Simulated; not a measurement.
## Relaxation: SbRh

The command:

```bash
dft run input.yaml --threads 2 --pin off --max-ram 3584MiB --backend cpu --events-out ev --progress --plain --runs-dir out
```

The input file (plane waves):

```yaml
crystal:
  lattice:
    - [5.246168, 0.0, 0.0]
    - [0.0, 5.223298, 0.0]
    - [2.479649, 0.0, 5.692355]
  atoms:
    - { symbol: Rh, position: [0.2, 0.8501, 0.1006] }
    - { symbol: Rh, position: [0.3, 0.3501, 0.3994] }
    - { symbol: Rh, position: [0.8, 0.1499, 0.8994] }
    - { symbol: Rh, position: [0.7, 0.6499, 0.6006] }
    - { symbol: Sb, position: [0.197, 0.862, 0.606] }
    - { symbol: Sb, position: [0.303, 0.362, 0.894] }
    - { symbol: Sb, position: [0.803, 0.138, 0.394] }
    - { symbol: Sb, position: [0.697, 0.638, 0.106] }
  symmetry: { tolerance: 0.0003 }
kpoints:
  mp_grid: { grid: [4, 4, 4], shift: [0, 0, 0] }
magnetization:
  spin_polarized: false
scf:
  occupations: { method: fermi_dirac }
  lower_state_search: "off"
hamiltonian:
  pseudopotentials: { kind: paw }
  xc: r2scan
basis:
  ecutwfc: 500
  fft_grid_basis: typed
relax:
  max_steps: 40
  cell: { p_target: 0.0 }
  f_tol: 0.03
output:
  forces: true
  stress: true
  eigenvalues: true
  bader: true
  populations: true
  elf: true
  write_potential: true
  volumetric_format: npy
  dos:
    e_range: [-12, 8]
    de: 0.05
    projected: { site_lists: { Rh: [Rh], Sb: [Sb] } }
  write_density: true
checkpoint:
  read: saved_state
```

Origin of the cell: a known structure type with other elements, at an estimated volume, so it need not be a known compound.

The smearing width isn't typed, so it takes its default of 0.1 eV.

The saved state is a converged single point of the same cell.

Steps («new basis» is an SCF on plane waves selected anew at the same cell):

| step | ΔF (meV/atom) | max force component (eV/Å) | P (GPa) | volume (Å³) | SCF iterations | step was |
| --- | --- | --- | --- | --- | --- | --- |
| 1 | 0.0 | 0.672 | -7.28 | 155.98 | 7 | accepted |
| 2 | -77.3 | 0.270 | 6.28 | 140.41 | 8 | accepted |
| 3 | -102.2 | 0.254 | 0.61 | 145.82 | 9 | accepted |
| 4 | -134.2 | 0.305 | -0.64 | 148.17 | 10 | accepted |
| 5 | -170.1 | 0.390 | 0.13 | 150.20 | 9 | accepted |
| 6 | -174.3 | 0.435 | 0.43 | 152.86 | 9 | accepted |
| 7 | -185.1 | 0.132 | -0.44 | 152.29 | 9 | accepted |
| 8 | -186.2 | 0.037 | -0.08 | 151.55 | 7 | accepted |
| 9 | -186.2 | 0.014 | 0.15 | 151.36 | 7 | accepted |
| 10 | -186.2 | 0.002 | -0.03 | 151.53 | 5 | accepted |
| 11 | -186.4 | 0.003 | -0.03 | 151.53 | 8 | new basis |

Before:

Space group P2_1/c (No. 14); the run's cell has a = 5.246 Å, b = 5.223 Å, c = 6.209 Å, α = 90.00°, β = 66.46°, γ = 90.00°. Shortest distances: Rh–Sb 2.62 Å, Sb–Sb 3.20 Å, Rh–Rh 3.24 Å.

After:

Space group P2_1/c (No. 14); the run's cell has a = 5.052 Å, b = 4.757 Å, c = 6.627 Å, α = 90.00°, β = 72.07°, γ = 90.00°. Shortest distances: Rh–Sb 2.62 Å, Rh–Rh 2.95 Å, Sb–Sb 2.99 Å.

```
CELL_PARAMETERS angstrom
5.04979 0.00000 -0.14919
0.00000 4.75687 0.00000
2.22495 0.00000 6.24236
ATOMIC_POSITIONS crystal
Rh 0.15820 0.85458 0.15846
Rh 0.34180 0.35458 0.34154
Rh 0.84180 0.14542 0.84154
Rh 0.65820 0.64542 0.65846
Sb 0.22030 0.82869 0.54993
Sb 0.27970 0.32869 0.95007
Sb 0.77970 0.17131 0.45007
Sb 0.72030 0.67131 0.04993
```

| Property | Result |
| --- | --- |
| Free energy lowered by | 186.4 meV/atom |
| Volume change | -2.86 % |
| Final pressure | -0.03 GPa |
| Relaxation steps listed | 11 |
| Formation energy (elements under the same functional, gases as molecules, uncorrected) | -0.291 eV/atom |

Caveats: no moments, though an odd count or open d shells may carry them; no spin-orbit coupling, though heavy elements are present; the k mesh is coarse if the cell is a metal; the relaxation held the start's symmetry, so the end may be a saddle point.

The run took 360 s of wall time on 2 CPU thread(s) of a shared host, from a saved density.
